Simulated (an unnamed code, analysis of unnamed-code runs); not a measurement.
## Does V_O go to the (100) surface of TiO2?

How does the energy of V_O change with depth under the (100) face of TiO2? Model: a cell of 96 host atoms with 1 O taken out, a symmetric slab with vacuum.

Method: plane-wave PAW DFT, PBEsol and LDA; a slab with vacuum, neutral defects, in the unnamed code.

### 1. Starting point

The cell holds 95 atoms: 32 Ti and 63 O. Cell: a = 9.818 Å, b = 11.039 Å, c = 22.000 Å, α = 90.0°, β = 90.0°, γ = 90.0°. It derives from TiO2 (space group Pbcn), repeated 2×2×1. Vacuum lies along c. Nearest the centre at fractional (0.536, 0.545, 0.700): Ti30 at 1.77 Å, Ti56 at 1.87 Å, O23 at 2.54 Å, O22 at 2.66 Å, O70 at 2.66 Å, O90 at 2.71 Å, O41 at 2.83 Å, Ti78 at 3.66 Å.

The cell's shortest repeat is 9.8 Å.

### 2. The clean slab

The slab is cut stoichiometric, symmetric and without a dipole, at the in-plane lattice of the database's bulk structure, and all its atoms relax. Miller indices refer to pymatgen's conventional standard cell, whose axes can be ordered otherwise than in the space-group symbol.

slab/input.yaml

```yaml
crystal:
  lattice:
    - [4.909197, 0.0, 0.0]
    - [0.0, 5.519619, 0.0]
    - [0.0, 0.0, 22.0]
  atoms:
    - { symbol: Ti, position: [0.25, 0.3270091, 0.3450449] }
    - { symbol: Ti, position: [0.75, 0.1729909, 0.4483483] }
    - { symbol: Ti, position: [0.75, 0.6729909, 0.3450449] }
    - { symbol: Ti, position: [0.25, 0.8270091, 0.4483483] }
    - { symbol: Ti, position: [0.25, 0.3270091, 0.5516517] }
    - { symbol: Ti, position: [0.75, 0.1729909, 0.6549551] }
    - { symbol: Ti, position: [0.75, 0.6729909, 0.5516517] }
    - { symbol: Ti, position: [0.25, 0.8270091, 0.6549551] }
    - { symbol: O, position: [0.9186491, 0.3817246, 0.3922648] }
    - { symbol: O, position: [0.0813509, 0.1182754, 0.4955682] }
    - { symbol: O, position: [0.4186491, 0.1182754, 0.4011284] }
    - { symbol: O, position: [0.5813509, 0.3817246, 0.297825] }
    - { symbol: O, position: [0.4186491, 0.6182754, 0.3922648] }
    - { symbol: O, position: [0.5813509, 0.8817246, 0.4955682] }
    - { symbol: O, position: [0.9186491, 0.8817246, 0.4011284] }
    - { symbol: O, position: [0.0813509, 0.6182754, 0.297825] }
    - { symbol: O, position: [0.9186491, 0.3817246, 0.5988716] }
    - { symbol: O, position: [0.0813509, 0.1182754, 0.702175] }
    - { symbol: O, position: [0.4186491, 0.1182754, 0.6077352] }
    - { symbol: O, position: [0.5813509, 0.3817246, 0.5044318] }
    - { symbol: O, position: [0.4186491, 0.6182754, 0.5988716] }
    - { symbol: O, position: [0.5813509, 0.8817246, 0.702175] }
    - { symbol: O, position: [0.9186491, 0.8817246, 0.6077352] }
    - { symbol: O, position: [0.0813509, 0.6182754, 0.5044318] }
basis:
  ecutwfc: 420
  xc_grid: 2
hamiltonian:
  xc: pbesol
  pseudopotentials: { kind: paw, paw: { folder: soft_1 }, xc_functional: pbe }
kpoints:
  mp_grid: { grid: [4, 4, 1] }
scf:
  occupations: { method: fermi_dirac, width: 0.01 }
  max_iter: 100
relax:
  f_tol: 0.01
  max_steps: 100
  random_displacement: { amplitude: 0.03, seed: 1340 }
output:
  forces: true
  eigenvalues: true
```

Run with:

```bash
$ dft run input.yaml --threads 32 --pin off --max-ram 84787MiB --backend cuda --events-out ev --progress --plain --runs-dir out --max-vram 78GiB
```

Numbers of over 12 decimals in the logs are rounded to 6 here.

Output:

```text
[...]
Engine: dft, aarch64-unknown-linux-gnu
[...]
Pseudopotential: Ti, paw, valence charge 12, recommended cutoff 420 eV (normal), soft_1/Ti.paw
Pseudopotential: O, paw, valence charge 6, recommended cutoff 420 eV (normal), soft_1/O.paw
Functional definition: PBEsol
[...]
Crystal: 24 atoms, lattice volume = 596.132 Å³
Basis set: ecut = 420 eV, 11643 PW (Γ), exchange–correlation on 72×80×300 points (8 copies of the dense FFT grid, shifted against one another)
Bands: 120, of which v1, the nominal top of the filled ones, is band 96 counted from 1 (95 counted from 0)
[...]
k-points: 10 of 16 (time reversal used)
[...]
Functional: x = pbesol(κ = 0.804, μ = 0.123457), c = pbesol(β = 0.046)
[...]
SCF iter  15: F=-28790.093117 eV  HF=-28790.093115 eV  |F-HF|=2.73e-6  |Δ(HF+E_count)|=   5.06e-6  Δρ=1.53e-5  dr2=7.99e-7  ethr=1.30e-9  ⟨swp⟩=13.3  Hψ=6905  notcnv=0
SCF 1 converged in 15 iterations: F = -28790.093117 eV  dr2 = 7.99e-7
[...]
relax step   1: F+E_penalty+E_count = -28790.09311742 eV  Δ(F+E_penalty+E_count) = +0.000e0 eV  max|allowed force component| = 4.250e0 eV/Å  Δτ_max = 0.0000 Å  (15 SCF iters, dr2 threshold 2.50e-6 eV, [...]
[...]
SCF 2 converged in 8 iterations: F = -28792.880032 eV  dr2 = 2.12e-5
[...]
SCF 8 converged in 7 iterations: F = -28794.454559 eV  dr2 = 1.34e-8
relax step   8: F+E_penalty+E_count = -28794.45455903 eV  Δ(F+E_penalty+E_count) = -1.337e-4 eV  max|allowed force component| = 4.777e-3 eV/Å  Δτ_max = 0.0030 Å  (7 SCF iters, accepted)
SCF converged after 7 iterations
[...]
--- Relaxed structure (8 steps of the walk, 8 accepted, 0 SCFs on fresh bases) ---
[...]
```

Run time: 7.1 s. Hardware: 1 × NVIDIA GB200 with 32 threads of Arm Neoverse V2, shared host; peak memory 1.3 GiB.

Relaxation path:

```csv
step,energy less that of the first step (eV),largest force component (eV/Å)
1,0.0000,4.2504
2,-2.7869,2.5350
3,-4.2003,0.7796
4,-4.2202,1.2741
5,-4.3537,0.0908
6,-4.3599,0.0422
7,-4.3613,0.0124
8,-4.3614,0.0048
```

The atoms that moved most (Å, from the sites as typed, ahead of the random displacement, the mean shift of all atoms taken out):

```csv
atom,dx,dy,dz,length
Ti1,0.170,0.340,0.071,0.387
Ti6,0.169,-0.340,-0.071,0.387
Ti3,0.169,-0.340,0.071,0.387
Ti8,0.169,0.340,-0.071,0.387
Ti4,-0.106,0.131,0.019,0.169
Ti5,-0.106,0.131,-0.019,0.169
Ti7,-0.106,-0.130,-0.019,0.169
Ti2,-0.106,-0.130,0.019,0.169
```

Final coordinates:

```xyz
24
Lattice="4.9092 0.0000 0.0000 0.0000 5.5196 0.0000 0.0000 0.0000 22.0000" Properties=species:S:1:pos:R:3
Ti    1.3979    2.1395    7.6634
Ti    3.5768    0.8188    9.8834
Ti    3.8525    3.3688    7.6634
Ti    1.1221    4.6897    9.8835
Ti    1.1221    1.9298   12.1187
Ti    3.8524    0.6089   14.3386
Ti    3.5768    3.5786   12.1183
Ti    1.3978    4.8992   14.3386
O     4.5208    2.0240    8.6905
O     0.3839    0.6560   10.9132
O     2.0472    0.6432    8.8063
O     2.8081    2.2463    6.6000
O     2.0661    3.4843    8.6904
O     2.8385    4.8523   10.9133
O     4.5018    4.8651    8.8064
O     0.3534    3.2621    6.6000
O     4.5017    2.1052   13.1957
O     0.3534    0.5021   15.4020
O     2.0660    0.7243   13.3115
O     2.8384    2.0924   11.0887
O     2.0471    3.4029   13.1955
O     2.8080    5.0059   15.4019
O     4.5206    4.7838   13.3114
O     0.3838    3.4158   11.0886
```

With the common shift taken out, atoms move by up to 0.39 Å from the bulk-cut sites, and by up to 0.07 Å along the normal.

On a dense mesh the slab's energy differs by under 1 meV an atom, so the sampling is kept; the layers are compared at one sampling, where most of this error should cancel, which was not tested.

### 3. Does the supercell reconstruct?

The clean supercell is relaxed from displaced atoms, since a reconstruction that only the larger cell allows would otherwise be counted to the defect.

pristine.relax/input.yaml

```yaml
crystal:
  lattice:
    - [9.818394, 0.0, 0.0]
    - [0.0, 11.039238, 0.0]
    - [0.0, 0.0, 22.0]
  atoms:
    - { symbol: Ti, position: [0.14237784, 0.19381197, 0.34833852] }
    - { symbol: Ti, position: [0.3642953, 0.07417414, 0.44924494] }
    - { symbol: Ti, position: [0.39237293, 0.30517028, 0.34833808] }
    - { symbol: Ti, position: [0.11428432, 0.42481767, 0.44925005] }
[... 86 atom lines left out ...]
    - { symbol: O, position: [0.71042629, 0.56561493, 0.60507003] }
    - { symbol: O, position: [0.78909244, 0.68954568, 0.50403169] }
    - { symbol: O, position: [0.70849487, 0.80825819, 0.5997967] }
    - { symbol: O, position: [0.7859936, 0.95346175, 0.70008836] }
    - { symbol: O, position: [0.96042499, 0.9333466, 0.60506474] }
    - { symbol: O, position: [0.53908875, 0.80941934, 0.50402924] }
basis:
  ecutwfc: 420
  xc_grid: 2
hamiltonian:
  xc: pbesol
  pseudopotentials: { kind: paw, paw: { folder: soft_1 }, xc_functional: pbe }
kpoints:
  mp_grid: { grid: [2, 2, 1] }
scf:
  occupations: { method: fermi_dirac, width: 0.01 }
  max_iter: 80
output:
  forces: true
relax:
  f_tol: 0.015
  max_steps: 80
  random_displacement: { amplitude: 0.05, seed: 1349 }
```

Output:

```text
[...]
Crystal: 96 atoms, lattice volume = 2384.527 Å³
Basis set: ecut = 420 eV, 46709 PW (Γ), exchange–correlation on 144×150×300 points (8 copies of the dense FFT grid, shifted against one another)
Bands: 480, of which v1, the nominal top of the filled ones, is band 384 counted from 1 (383 counted from 0)
[...]
k-points: 4
[...]
SCF iter  14: F=-115175.922959 eV  HF=-115175.922954 eV  |F-HF|=4.27e-6  |Δ(HF+E_count)|=   1.40e-5  Δρ=1.05e-5  dr2=1.99e-6  ethr=7.32e-10  ⟨swp⟩=4.0  Hψ=4686  notcnv=0
SCF 1 converged in 14 iterations: F = -115175.922959 eV  dr2 = 1.99e-6
[...]
relax step   1: F+E_penalty+E_count = -115175.92295862 eV  Δ(F+E_penalty+E_count) = +0.000e0 eV  max|allowed force component| = 3.527e0 eV/Å  Δτ_max = 0.0000 Å  (14 SCF iters, dr2 threshold 5.63e-6 eV [...]
[...]
SCF 2 converged in 7 iterations: F = -115177.336883 eV  dr2 = 4.23e-5
[...]
SCF 5 converged in 9 iterations: F = -115177.818141 eV  dr2 = 1.34e-8
[...]
relax step   5: F+E_penalty+E_count = -115177.81814118 eV  Δ(F+E_penalty+E_count) = -2.433e-3 eV  max|allowed force component| = 1.014e-2 eV/Å  Δτ_max = 0.0100 Å  (9 SCF iters, accepted)
[...]
SCF converged after 9 iterations
[...]
```

It took 7.7 s on 1 × NVIDIA GB200 with 32 threads; peak memory 1.9 GiB.

Atoms end at most 0.00 Å from the small cell's positions, so the small cell's structure is at least a local minimum.

### 4. The defect, layer by layer

Each layer's defect is relaxed from random displacements, at more than one total moment, because the electrons or holes left behind may pair or not. Layer 1 is shown in full.

layer1_M0.relax/input.yaml

```yaml
crystal:
  lattice:
    - [9.818394, 0.0, 0.0]
    - [0.0, 11.039238, 0.0]
    - [0.0, 0.0, 22.0]
  atoms:
    - { symbol: Ti, position: [0.14237649, 0.19378881, 0.34837073] }
    - { symbol: Ti, position: [0.36436168, 0.07410625, 0.44930209] }
[... 3 atom lines left out ...]
    - { symbol: Ti, position: [0.39233676, 0.05518256, 0.65177402] }
    - { symbol: Ti, position: [0.36417596, 0.32418699, 0.55084096] }
    - { symbol: Ti, position: [0.14242979, 0.44385148, 0.65177502] }
[... 5 atom lines left out ...]
    - { symbol: O, position: [0.28905212, 0.43954461, 0.49602922] }
[... 2 atom lines left out ...]
    - { symbol: O, position: [0.4585057, 0.19063919, 0.59977937] }
[... 2 atom lines left out ...]
    - { symbol: O, position: [0.28904108, 0.18952284, 0.50407143] }
    - { symbol: O, position: [0.20853606, 0.30823561, 0.59981799] }
    - { symbol: O, position: [0.28612527, 0.45337389, 0.70007055] }
    - { symbol: O, position: [0.46052912, 0.43329286, 0.60504883] }
[... 2 atom lines left out ...]
    - { symbol: Ti, position: [0.36422271, 0.57415788, 0.44918467] }
[... 2 atom lines left out ...]
    - { symbol: Ti, position: [0.1143565, 0.67484839, 0.55080007] }
    - { symbol: Ti, position: [0.39245653, 0.55510363, 0.65170522] }
    - { symbol: Ti, position: [0.36429162, 0.82414793, 0.55082734] }
    - { symbol: Ti, position: [0.14237947, 0.94369442, 0.65183056] }
[... 8 atom lines left out ...]
    - { symbol: O, position: [0.45857022, 0.69066925, 0.59977133] }
    - { symbol: O, position: [0.03611882, 0.54566517, 0.70006081] }
    - { symbol: O, position: [0.21049066, 0.565568, 0.60503952] }
    - { symbol: O, position: [0.28910013, 0.68955893, 0.50403146] }
    - { symbol: O, position: [0.20858999, 0.80824398, 0.59982708] }
    - { symbol: O, position: [0.28604814, 0.95343706, 0.70012476] }
    - { symbol: O, position: [0.46036867, 0.93335398, 0.60509393] }
[... 4 atom lines left out ...]
    - { symbol: Ti, position: [0.61426475, 0.42472728, 0.44929874] }
    - { symbol: Ti, position: [0.61429694, 0.17475939, 0.55088338] }
[... 1 atom line left out ...]
    - { symbol: Ti, position: [0.86428625, 0.32421283, 0.55089106] }
    - { symbol: Ti, position: [0.64249438, 0.44387634, 0.65178419] }
[... 5 atom lines left out ...]
    - { symbol: O, position: [0.78907045, 0.43959876, 0.49609034] }
[... 2 atom lines left out ...]
    - { symbol: O, position: [0.95849527, 0.19070281, 0.59985415] }
    - { symbol: O, position: [0.5360624, 0.04562233, 0.70005098] }
    - { symbol: O, position: [0.71051395, 0.06553247, 0.60502936] }
[... 1 atom line left out ...]
    - { symbol: O, position: [0.70851779, 0.30823104, 0.59983592] }
    - { symbol: O, position: [0.78611876, 0.45359473, 0.70011093] }
    - { symbol: O, position: [0.96049127, 0.43342945, 0.60506365] }
    - { symbol: O, position: [0.53908224, 0.30943155, 0.50404922] }
[... 4 atom lines left out ...]
    - { symbol: Ti, position: [0.61431745, 0.67475748, 0.55080798] }
    - { symbol: Ti, position: [0.8924579, 0.55529114, 0.65172896] }
    - { symbol: Ti, position: [0.86435577, 0.82416067, 0.55084325] }
    - { symbol: Ti, position: [0.64233707, 0.94378386, 0.65173902] }
[... 1 atom line left out ...]
    - { symbol: O, position: [0.53912337, 0.55950372, 0.49600104] }
[... 6 atom lines left out ...]
    - { symbol: O, position: [0.95852875, 0.69080544, 0.59978936] }
    - { symbol: O, position: [0.71051775, 0.56568185, 0.60507505] }
    - { symbol: O, position: [0.7891247, 0.68961498, 0.50401284] }
    - { symbol: O, position: [0.70851095, 0.8082914, 0.59976451] }
    - { symbol: O, position: [0.78594972, 0.95337484, 0.70009487] }
    - { symbol: O, position: [0.9604972, 0.9333893, 0.60506968] }
    - { symbol: O, position: [0.53908506, 0.80946771, 0.50403894] }
basis:
  ecutwfc: 420
  xc_grid: 2
hamiltonian:
  xc: pbesol
  pseudopotentials: { kind: paw, paw: { folder: soft_1 }, xc_functional: pbe }
kpoints:
  mp_grid: { grid: [2, 2, 1] }
scf:
  occupations: { method: fermi_dirac, width: 0.01 }
  max_iter: 100
output:
  forces: true
relax:
  f_tol: 0.03
  max_steps: 90
  random_displacement: { amplitude: 0.05, seed: 1341 }
```

Output:

```text
[... repeated set-up lines and file paths are left out, and long positions are rounded to six places ...]
[...]
Crystal: 95 atoms, lattice volume = 2384.527 Å³
Basis set: ecut = 420 eV, 46709 PW (Γ), exchange–correlation on 144×150×300 points (8 copies of the dense FFT grid, shifted against one another)
Bands: 476, of which v1, the nominal top of the filled ones, is band 381 counted from 1 (380 counted from 0)
[...]
k-points: 4
[...]
SCF 1 converged in 14 iterations: F = -114612.468096 eV  dr2 = 2.20e-5
[...]
relax step   1: F+E_penalty+E_count = -114612.46809647 eV  Δ(F+E_penalty+E_count) = +0.000e0 eV  max|allowed force component| = 2.560e0 eV/Å  Δτ_max = 0.0000 Å  (14 SCF iters, dr2 threshold 2.25e-5 eV [...]
[...]
relax step   9: F+E_penalty+E_count = -114615.15255081 eV  Δ(F+E_penalty+E_count) = +7.282e-2 eV  max|allowed force component| = 3.889e-1 eV/Å  Δτ_max = 0.2000 Å  (14 SCF iters, dr2 threshold 3.27e-5  [...]
[...]
relax step  13: F+E_penalty+E_count = -114615.25944389 eV  Δ(F+E_penalty+E_count) = -1.360e-3 eV  max|allowed force component| = 1.810e-2 eV/Å  Δτ_max = 0.0085 Å  (19 SCF iters, accepted)
[...]
```

Elapsed: 27 s, on 1 × NVIDIA GB200 with 32 threads; peak memory 1.9 GiB; 1.7 min of CPU time.

The steps of the relaxation:

```csv
step,energy less that of the first step (eV),largest force component (eV/Å)
1,0.0000,2.5602
2,-1.5003,1.3439
3,-2.0646,0.6745
4,-2.2988,0.4507
5,-2.3447,0.7404
6,-2.5350,0.5586
7,-2.6893,0.4876
8,-2.7573,0.2969
9,-2.6845,0.3889
10,-2.7869,0.1286
11,-2.7900,0.0570
12,-2.7887,0.0661
13,-2.7913,0.0181
```

Relaxation steps 9, 12 were tried and not accepted.

The atoms that moved most (Å, from the sites as typed, ahead of the random displacement, the mean shift of all atoms taken out):

```csv
atom,dx,dy,dz,length
Ti30,-0.397,0.299,-0.414,0.647
O22,0.008,0.553,-0.037,0.554
O70,-0.462,0.257,-0.049,0.531
Ti56,-0.043,-0.158,-0.365,0.400
O43,-0.210,-0.192,-0.147,0.320
O42,-0.181,-0.166,0.114,0.270
O90,0.012,-0.107,-0.220,0.245
O23,-0.070,0.161,0.130,0.219
```

Neighbours of the ideal centre at the end:

```csv
atom,distance (Å)
O70,2.132
Ti56,2.161
Ti30,2.369
O23,2.377
O22,2.489
O41,2.763
O90,2.885
Ti78,3.559
```

All relaxations:

```csv
layer,depth (Å),moment (μB),outcome,structures computed,largest displacement from the input (Å),time
1,0.00,0,converged,13,0.65,27 s
1,0.00,2,converged,21,0.65,88 s
2,2.09,0,converged,15,0.38,25 s
2,2.09,2,converged,8,0.38,30 s
3,4.31,0,converged,13,0.50,27 s
3,4.31,2,converged,11,0.51,41 s
```

The relaxation ends 29 meV an atom lower than the displaced start, with a largest force component of 0.018 eV/Å.

(Continued in part 2 of 2.)

[Logs are printed without paths, hosts, clocks, repeated set-up lines and the standing remarks that a program may print on its own settings, such as how far it seeks lower states.]

[Hosts, paths, dates, database ids (printed as entryN), source tags and the programs' standing remarks are cut or masked in the printed files.]

[Maps of the electrostatic potential energy from the unnamed code leave out the sawtooth potential of an applied field or a dipole correction, so their vacuum need not be flat.]
